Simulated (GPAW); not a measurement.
## Screening of a field by 1T-CrO2 monolayer

How does 1T-CrO2 monolayer screen a perpendicular field?

Main program and level: GPAW 26.7.0; GPAW, PAW setups; layer in a repeated cell with vacuum, relaxation of atoms and in-plane cell, in the first sound run; inputs show where later runs differ.

Most raw output is cut from this account.

## (1) The structure

The cell holds 3 atoms: 2 O and 1 Cr. Cell: a = 2.784 Å, b = 2.784 Å, c = 16.141 Å, α = 90.0°, β = 90.0°, γ = 120.0°. Vacuum lies along c.

## (2) Relaxation

Forces are removed first; all later runs use this geometry.

run.py

```python
import json
import numpy as np
from ase import Atoms
from ase.filters import FrechetCellFilter
from ase.optimize import BFGS
from gpaw import GPAW, PW

slab = Atoms(
    ['O', 'Cr', 'O'],
    positions=[
        [1.39188, 0.80360, 7.00000],
        [0.00000, 0.00000, 8.07036],
        [-0.00000, 1.60720, 9.14072]],
    cell=[[2.78375, 0.0, 0.0], [-1.39188, 2.4108, 0.0], [0.0, 0.0, 16.1407]],
    pbc=[True, True, True],
    magmoms=[0.0, 3.0, 0.0])

slab.calc = GPAW(mode=PW(600), xc='PBE', kpts={'size': (12, 12, 1), 'gamma': True},
                 occupations={'name': 'fermi-dirac', 'width': 0.05}, nbands='160%',
                 convergence={'density': 1e-05}, maxiter=200,
                 symmetry={'tolerance': 1e-3}, txt='slab.txt')
result = {}
# The in-plane cell is free; stress needs a cell that repeats along all three vectors
path = []
opt = BFGS(FrechetCellFilter(slab, mask=[1, 1, 0, 0, 0, 1]), maxstep=0.2)
opt.attach(lambda: path.append((slab.get_potential_energy(), slab.positions.tolist(), slab.get_forces().tolist())))
result['relaxed'] = bool(opt.run(fmax=0.02, steps=45))
result['path'] = path
result['cell'] = slab.cell.tolist()
print('in-plane lattice', slab.cell.cellpar().round(4)[[0, 1, 5]])
energy = slab.get_potential_energy()
fermi = slab.calc.get_fermi_level()
v = slab.calc.get_electrostatic_potential().mean((0, 1)) - fermi
n = slab.calc.get_pseudo_density().mean((0, 1))
L = slab.cell[2, 2]
z = np.arange(len(v)) * L / len(v)
low, high = slab.positions[:, 2].min(), slab.positions[:, 2].max()
below, above = np.interp([low - 4.8, high + 4.8], z, v)
slopes = [np.interp(x, z, np.gradient(v, z)) for x in (low - 4.8, high + 4.8)]
eps = np.array([[slab.calc.get_eigenvalues(k, s) for k in range(len(slab.calc.get_ibz_k_points()))]
                for s in range(slab.calc.get_number_of_spins())]) - fermi
top, bottom = eps[eps < 0].max(), eps[eps > 0].min()
dipole = slab.get_dipole_moment()[2]
print(f'energy {energy:.4f} eV, Fermi level {fermi:.4f} eV, dipole {dipole:.5f} e A')
print(f'potential 4.8 A off the faces, from the Fermi level: lower {below:.4f} eV, upper {above:.4f} eV')
print(f'slope of the potential there: lower {slopes[0]:.5f}, upper {slopes[1]:.5f} eV/A')
print(f'nearest levels on the mesh: {top:.4f} and {bottom:.4f} eV')
print('magnetic moment', round(slab.get_magnetic_moment(), 3))
result.update(energy=energy, fermi=fermi, dipole=dipole, below=below, above=above, slopes=slopes, edges=[top, bottom],
              z=z.tolist(), v=v.tolist(), n=n.tolist(), positions=slab.positions.tolist(),
              forces=slab.get_forces(apply_constraint=False).tolist(), moments=slab.get_magnetic_moments().tolist())
json.dump(result, open('result.json', 'w'))
```

Launch:

```
> OMP_NUM_THREADS=1 OPENBLAS_NUM_THREADS=1 python run.py
```

Run time: 1.9 min. Hardware: 1 thread of AMD EPYC 9B45 (Zen 5), shared host; peak memory 0.38 GiB.

Numbers from this step:

- dipole along the normal: 2.32e-4 e·Å
- levels nearest the Fermi level on the mesh: -0.04838, 0.005044 eV from the Fermi level
- site moments: -0.04210, 2.024, -0.04210 μB
- sum of the site moments: 1.940 μB

Electrostatic potential energy of an electron (without an applied field's), less the Fermi level, planar mean against z:

z (Å), electrostatic potential energy of an electron (without an applied field's), less the Fermi level, planar mean (eV) and a bar from the least value:
```
        0        7.2 ##############################
        1        7.2 ##############################
        2        7.2 ##############################
        3        7.2 ##############################
        4        7.2 ##############################
        5        7.2 ##############################
        6        6.7 #############################
        7      -10.1 ##########
        8      -18.3 
        9      -12.3 #######
       10        6.4 #############################
       11        7.2 ##############################
       12        7.2 ##############################
       13        7.2 ##############################
       14        7.2 ##############################
       15        7.2 ##############################
       16        7.2 ##############################
```

The pseudo valence density, planar mean by z:

z (Å), pseudo valence density, planar mean (e/Å³) and a bar:
```
        4       0.00 
        5       0.00 
        6       0.04 #
        7       0.99 ############################
        8       0.68 ###################
        9       1.04 ##############################
       10       0.07 ##
       11       0.00 
       12       0.00
```

Site moment by atom:

```
atom  site moment (μB)
  O1             -0.04
 Cr2              2.02
  O3             -0.04
```

The relaxation lowered the energy of the cell by 0.181 eV (energies extrapolated to zero smearing; the optimiser's log prints free energies). The largest force left on a free atom is 0.0050 eV/Å.

## (3) The slab's potential

With the geometry fixed, the planar mean of the potential gives the vacuum level on each side.

This step: GPAW, PAW setups; slab in vacuum (GPAW 26.7.0).

The cell differs from the one that the last finished run ended in (c 16.141 → 15.966 Å).

Changes to run.py since step 2:

```diff
@@ -3,4 +3,2 @@
 from ase import Atoms
-from ase.filters import FrechetCellFilter
-from ase.optimize import BFGS
 from gpaw import GPAW, PW
@@ -10,22 +8,15 @@
     positions=[
-        [1.39188, 0.80360, 7.00000],
-        [0.00000, 0.00000, 8.07036],
-        [-0.00000, 1.60720, 9.14072]],
-    cell=[[2.78375, 0.0, 0.0], [-1.39188, 2.4108, 0.0], [0.0, 0.0, 16.1407]],
-    pbc=[True, True, True],
+        [1.43331, 0.82752, 7.00000],
+        [0.00000, 0.00000, 7.98292],
+        [0.00000, 1.65504, 8.96584]],
+    cell=[[2.86661, 0.0, 0.0], [-1.43331, 2.48256, 0.0], [0.0, 0.0, 15.9658]],
+    pbc=[True, True, False],
     magmoms=[0.0, 3.0, 0.0])
 
-slab.calc = GPAW(mode=PW(600), xc='PBE', kpts={'size': (12, 12, 1), 'gamma': True},
+slab.calc = GPAW(mode=PW(500), xc='PBE', kpts={'size': (12, 12, 1), 'gamma': True},
                  occupations={'name': 'fermi-dirac', 'width': 0.05}, nbands='160%',
                  convergence={'density': 1e-05}, maxiter=200,
+                 poissonsolver={'dipolelayer': 'xy'},
                  symmetry={'tolerance': 1e-3}, txt='slab.txt')
 result = {}
-# The in-plane cell is free; stress needs a cell that repeats along all three vectors
-path = []
-opt = BFGS(FrechetCellFilter(slab, mask=[1, 1, 0, 0, 0, 1]), maxstep=0.2)
-opt.attach(lambda: path.append((slab.get_potential_energy(), slab.positions.tolist(), slab.get_forces().tolist())))
-result['relaxed'] = bool(opt.run(fmax=0.02, steps=45))
-result['path'] = path
-result['cell'] = slab.cell.tolist()
-print('in-plane lattice', slab.cell.cellpar().round(4)[[0, 1, 5]])
 energy = slab.get_potential_energy()
```

The job ended after 15 s (1 thread; peak memory 0.21 GiB).

This step gave:

```yaml
dipole_along_the_normal: 3.89e-4 e·Å
levels_nearest_the_fermi_level_on_the_mesh: -0.04952, 0.003854 eV from the Fermi level
upper_work_function: 7.194 eV
lower_work_function: 7.202 eV
site_moments: -0.04221, 2.023, -0.04221 μB
sum_of_the_site_moments: 1.939 μB
```

The electrostatic potential energy of an electron (without an applied field's), less the Fermi level, planar mean by z:

z (Å), electrostatic potential energy of an electron (without an applied field's), less the Fermi level, planar mean (eV) and a bar from the least value:
```
        0        7.2 ##############################
        1        7.2 ##############################
        2        7.2 ##############################
        3        7.2 ##############################
        4        7.2 ##############################
        5        7.2 ##############################
        6        6.5 #############################
        7      -11.8 ########
        8      -18.6 
        9      -11.4 ########
       10        6.6 #############################
       11        7.2 ##############################
       12        7.2 ##############################
       13        7.2 ##############################
       14        7.2 ##############################
       15        7.2 ##############################
```

The pseudo valence density, planar mean by z:

```
z (Å)  pseudo valence density, planar mean (e/Å³)
    4                                      3.9e-5
    5                                     0.00131
    6                                      0.0590
    7                                        1.04
    8                                       0.687
    9                                        1.02
   10                                      0.0517
   11                                     0.00113
   12                                      3.5e-5
```

Force by atom:

```
atom  x (eV/Å)  y (eV/Å)  z (eV/Å)    size
  O1    0.0000    0.0000    0.0515  0.0515
 Cr2    0.0000    0.0000    0.0000  0.0000
  O3    0.0000    0.0000   -0.0515  0.0515
```

The potential is flat to 0.002 eV/Å where it is read, so the vacuum is wide enough.

## (4) In a field

A uniform field along the normal polarises the slab; the atoms stay fixed, so this is the electronic response alone.

Changes to run.py since step 3:

```diff
@@ -4,2 +4,3 @@
 from gpaw import GPAW, PW
+from gpaw.external import ConstantElectricField
 
@@ -19,2 +20,3 @@
                  poissonsolver={'dipolelayer': 'xy'},
+                 external=ConstantElectricField(-0.2, [0, 0, 1]),
                  symmetry={'tolerance': 1e-3}, txt='slab.txt')
```

It took 56 s on 1 thread; peak memory 0.33 GiB.

Numbers from this step:

* dipole along the normal: -0.02445 e·Å
* levels nearest the Fermi level on the mesh: -0.04904, 0.003702 eV from the Fermi level
* site moments: -0.04349, 2.023, -0.04099 μB
* potential below the slab, the applied field's own ramp left out: 6.889 eV from the Fermi level
* potential above the slab, the applied field's own ramp left out: 7.511 eV from the Fermi level

Electrostatic potential energy of an electron (without an applied field's), less the Fermi level, planar mean against z:

```
z (Å)  electrostatic potential energy of an electron (without an applied field's), less the Fermi level, planar mean (eV)
    0                                                                                                                7.20
    1                                                                                                                6.89
    2                                                                                                                6.89
    3                                                                                                                6.89
    4                                                                                                                6.89
    5                                                                                                                6.87
    6                                                                                                                6.22
    7                                                                                                               -12.0
    8                                                                                                               -18.6
    9                                                                                                               -11.2
   10                                                                                                                6.89
   11                                                                                                                7.49
   12                                                                                                                7.51
   13                                                                                                                7.51
   14                                                                                                                7.51
   15                                                                                                                7.51
```

Force by atom:

```
atom  x (eV/Å)  y (eV/Å)  z (eV/Å)   size
  O1     0.000    -0.001     0.106  0.107
 Cr2     0.000     0.000    -0.113  0.113
  O3     0.000     0.001     0.007  0.007
```

The dipole is now -0.0245 e Å, against 3.9e-4 in the run without a field.

## (5) Field on

Changes to run.py since step 4:

```diff
@@ -20,3 +20,3 @@
                  poissonsolver={'dipolelayer': 'xy'},
-                 external=ConstantElectricField(-0.2, [0, 0, 1]),
+                 external=ConstantElectricField(-0.1, [0, 0, 1]),
                  symmetry={'tolerance': 1e-3}, txt='slab.txt')
```

Elapsed: 57 s, on 1 thread; peak memory 0.33 GiB.

Numbers from this step:

```
dipole along the normal                                         : -0.01222 e·Å
levels nearest the Fermi level on the mesh                      : -0.04907, 0.003684 eV from the Fermi level
site moments                                                    : -0.04285, 2.023, -0.04160 μB
potential below the slab, the applied field's own ramp left out : 7.044 eV from the Fermi level
potential above the slab, the applied field's own ramp left out : 7.355 eV from the Fermi level
```

Electrostatic potential energy of an electron (without an applied field's), less the Fermi level, planar mean against z:

```
z (Å)  electrostatic potential energy of an electron (without an applied field's), less the Fermi level, planar mean (eV)
  0.0                                                                                                                7.20
  0.5                                                                                                                7.04
  1.0                                                                                                                7.04
  1.5                                                                                                                7.04
  2.0                                                                                                                7.04
  2.5                                                                                                                7.04
  3.0                                                                                                                7.04
  3.5                                                                                                                7.04
  4.0                                                                                                                7.04
  4.5                                                                                                                7.04
  5.0                                                                                                                7.02
  5.5                                                                                                                6.94
  6.0                                                                                                                6.37
  6.5                                                                                                                2.33
  7.0                                                                                                               -11.9
  7.5                                                                                                               -10.7
  8.0                                                                                                               -18.6
  8.5                                                                                                               -10.3
  9.0                                                                                                               -11.3
  9.5                                                                                                                3.23
 10.0                                                                                                                6.74
 10.5                                                                                                                7.25
 11.0                                                                                                                7.33
 11.5                                                                                                                7.35
 12.0                                                                                                                7.35
 12.5                                                                                                                7.35
 13.0                                                                                                                7.35
 13.5                                                                                                                7.35
 14.0                                                                                                                7.35
 14.5                                                                                                                7.35
 15.0                                                                                                                7.36
 15.5                                                                                                                7.35
```

Force by atom:

```
atom  x (eV/Å)  y (eV/Å)  z (eV/Å)    size
  O1   -0.0003   -0.0013    0.0786  0.0786
 Cr2    0.0001    0.0000   -0.0564  0.0564
  O3    0.0002    0.0013   -0.0219  0.0219
```

The dipole is now -0.0122 e Å, against 3.9e-4 in the run without a field.

## (6) In a field

Changes to run.py since step 5:

```diff
@@ -20,3 +20,3 @@
                  poissonsolver={'dipolelayer': 'xy'},
-                 external=ConstantElectricField(-0.1, [0, 0, 1]),
+                 external=ConstantElectricField(-0.05, [0, 0, 1]),
                  symmetry={'tolerance': 1e-3}, txt='slab.txt')
```

Elapsed: 54 s, on 1 thread; peak memory 0.33 GiB.

[end of part 1 of 2]

[Logs are printed without paths, hosts, clocks, repeated set-up lines and the standing remarks that a program may print on its own settings, such as how far it seeks lower states.]

[Hosts, paths, dates, database ids (printed as entryN), source tags and the programs' standing remarks are cut or masked in the printed files.]
